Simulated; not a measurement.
GaHN2: forces and stress of a distorted cell

System: GaHN2 placed on the sites of the rock-salt structure (cell doubled), one site taken by a third element (a generated, not necessarily known, phase), then sheared and rattled.

LAPW, all electrons; functional PBE; scalar relativity, no spin–orbit coupling, point nuclei. k-points 2×3×3 (shift 0.5, 0.0, 0.0 mesh steps), Fermi–Dirac smearing of 0.15 eV. The mesh is coarse, so the numbers hold for this sampling and aren't converged over the zone. In metals such a mesh can move stress, forces and moments by their own size. No spin polarisation. Holes or spare electrons on the non-metal atoms can carry spin, which this run forbids. Labels count atoms in the order given.

```
CELL_PARAMETERS angstrom
-4.20071 -0.06426 3.95297
0.01018 2.08247 1.95453
-2.07235 2.07641 -0.00412
ATOMIC_POSITIONS crystal
N 0.57512 0.01921 0.87717
Ga 0.75759 0.52128 0.42220
N 0.02228 0.02049 0.95791
H 0.29294 0.52625 0.42361
```

Problem. Predict the output of the run.

Solution. 
Forces in eV/Å:
```
N1    0.655 -0.012 -4.757
Ga2  -0.462  0.578  4.384
N3   -0.465 -0.747  0.578
H4    0.272  0.180 -0.206
```

Stress tensor (GPa, compression positive):
```
 7.22 -0.20  4.74
-0.20  6.76  3.16
 4.74  3.16 38.81
```

```yaml
All-electron_E_−_TS_for_this_scheme: -55889.524 eV
Pressure: 17.60 GPa
Largest_force: 4.802 eV/Å
```
